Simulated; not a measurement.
System: LaN (rock salt type), 2 atoms in the cell.

```
La N
1.0
     0.00000    2.66000    2.66000
     2.66000    0.00000    2.66000
     2.66000    2.66000    0.00000
La N
1 1
Direct
  0.00000 0.00000 0.00000
  0.50000 0.50000 0.50000
```

Method: HSE06, plane waves, all-electron PAW datasets generated for the crystal, point nucleus.

Cutoff 290 eV; exchange singularity: regularized; k-mesh 6×6×6 Γ-centred; Fermi–Dirac smearing of 0.02 eV; no spin polarisation; no spin–orbit coupling.

(1) How large is the gap on this mesh, is it direct, and where do the band edges lie (fractions of the reciprocal vectors of this cell)?

(2) List the levels near the gap at (0.000, 0.000, 0.000), (0.000, 0.167, 0.167), (0.000, 0.167, 0.333), (0.000, 0.333, -0.500), (0.000, 0.333, -0.333), (0.000, -0.500, -0.500), in eV from the top of the valence band (v1 is the highest filled band, c1 the lowest empty one).

Answers

(1) 0.83 eV, direct at (0.000, -0.500, -0.500).

(2) 
| k | v4 | v3 | v2 | v1 | c1 |
| --- | --- | --- | --- | --- | --- |
| (0.000, 0.000, 0.000) | -13.18 | -0.25 | -0.25 | -0.25 | 3.82 |
| (0.000, 0.167, 0.167) | -12.35 | -1.83 | -0.37 | -0.37 | 2.61 |
| (0.000, 0.167, 0.333) | -11.91 | -2.23 | -1.10 | -0.88 | 2.68 |
| (0.000, 0.333, -0.500) | -12.64 | -0.97 | -0.59 | -0.58 | 1.93 |
| (0.000, 0.333, -0.333) | -12.03 | -2.00 | -1.42 | -0.46 | 3.81 |
| (0.000, -0.500, -0.500) | -13.32 | -0.01 | -0.01 | 0.00 | 0.83 |

A gap read on the mesh is an upper bound of this method's gap, since the mesh can miss a band edge. Spin–orbit coupling is left out; with heavy elements it can shift the gap and split levels by tenths of an eV.
